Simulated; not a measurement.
Structures of Pb$_{3}$S$_{2}$: which is lowest?

Plane-wave DFT with scalar-relativistic PAW potentials, cutoff 420 eV, Γ-centred meshes chosen by cell and gap, Gaussian smearing with energies taken to zero width. Every cell was relaxed (cell and atoms) in a run of its own, within the symmetry of its start. Functional: PBE.

Relaxed structures (starts from databases or built by putting these elements on another compound's sites):
A. R32, 5 atoms in the computed cell, a = 7.887 Å, c = 9.740 Å; sites (symmetry × multiplicity) Pb .2 × 9, S 3. × 6; start: built
B. R-3m, 5 atoms in the computed cell, a = 3.907 Å, c = 31.741 Å; sites (symmetry × multiplicity) Pb -3m × 3 + 3m × 6, S 3m × 6; start: built

**Question.** Rank them by energy. Could pressure change the order?

**Answer.**
| structure | group | E − E(lowest) (meV/atom) | V (Å³/atom) | gap on mesh (eV) |
| --- | --- | --- | --- | --- |
| B | R-3m | 0.0 | 27.97 | 0.00 |
| A | R32 | 141 | 34.98 | 0.00 |

B is lowest, 141 meV/atom under A. The lowest is also the densest of these, so pressure wouldn't bring one of the others in at first order. Other structures may lie lower than all of these, and vibrations aren't counted.

Spin-orbit coupling is left out, which matters for the bands of heavy elements. For Tl, Pb and Bi spin-orbit coupling shifts energies too.

Run times: of two timed runs behind this (PBE cell relaxation; inputs of 5 atoms), the shorter needed 67 s of wall time and the longer 4.8 min, on one thread of Arm Neoverse V1 or Arm Neoverse V2. Launch command: `dft run input.yaml --threads 1 --pin off --max-ram 2560MiB --backend cpu --events-out ev --progress --plain --runs-dir out`. The hosts were shared, so the times are rough. The program was a development build.
